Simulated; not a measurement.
BaBrI as a Janus 1T monolayer was relaxed with 4 functionals in a plane-wave code, cell and atoms free, the symmetry of the start kept (meshes: PBE 6×6×1, r2SCAN 6×6×1, PBEsol 6×6×1, LDA 6×6×1). Values at 0 K without nuclear motion; spin polarisation is off, and the phase may be a hypothetical one.

The PBEsol result:
```xyz
3
Lattice="4.9629 0.0000 0.0000 -2.4815 4.2980 0.0000 0.0000 0.0000 31.8809" Properties=species:S:1:pos:R:3 pbc="T T F"
Ba    0.0000    0.0000    9.1339
Br    0.0000    2.8653   10.5673
I     2.4815    1.4327    7.2987
```
Periodic in the plane only; c spans the vacuum.

The sheet's in-plane cell has a = 4.963 Å, b = 4.963 Å (γ = 120.0°), and its outermost atoms lie 3.27 Å apart along the normal. Ba is surrounded by 3 Br at 3.20 Å and 3 I at 3.40 Å; Br is surrounded by 3 Ba at 3.20 Å; I is surrounded by 3 Ba at 3.40 Å.

**Question.** What lattice does r2SCAN give?

**Answer.** a = 5.050 Å; the area differs by +3.6 % from PBEsol's. Ba has 3 Br at 3.26 Å and 3 I at 3.46 Å; Br has 3 Ba at 3.26 Å; I has 3 Ba at 3.46 Å.

**Question.** How does the cell change with LDA?

**Answer.** a = 4.886 Å; the area differs by -3.1 % from PBEsol's. Ba is surrounded by 3 Br at 3.16 Å and 3 I at 3.36 Å; Br is surrounded by 3 Ba at 3.16 Å; I is surrounded by 3 Ba at 3.36 Å.

**Question.** Held at the r2SCAN cell, what mean stress do LDA and PBE find, and does its sign point to their own minimum?

**Answer.** Yes. LDA -1.28 N/m, and its relaxed area is -6.4 % from r2SCAN's; PBE +0.06 N/m, and its relaxed area is +0.1 % from r2SCAN's. Compression counts positive, so a positive stress asks for a larger cell.

Wall-clock times with 3 atoms in the input: LDA single point, 3.9 s; PBE band structure, 7.9 s; LDA relaxation, 14 s; PBEsol relaxation, 18 s; r2SCAN relaxation, 22 s; PBE relaxation, 23 s. They ran on 4 threads of Arm Neoverse V2. Launch command: `dft run input.yaml --threads 4 --pin off --max-ram 5529MiB --backend cpu --events-out ev --progress --plain --runs-dir out`. Each time covers all that its run computed. The hosts were shared, and the program was a development build.
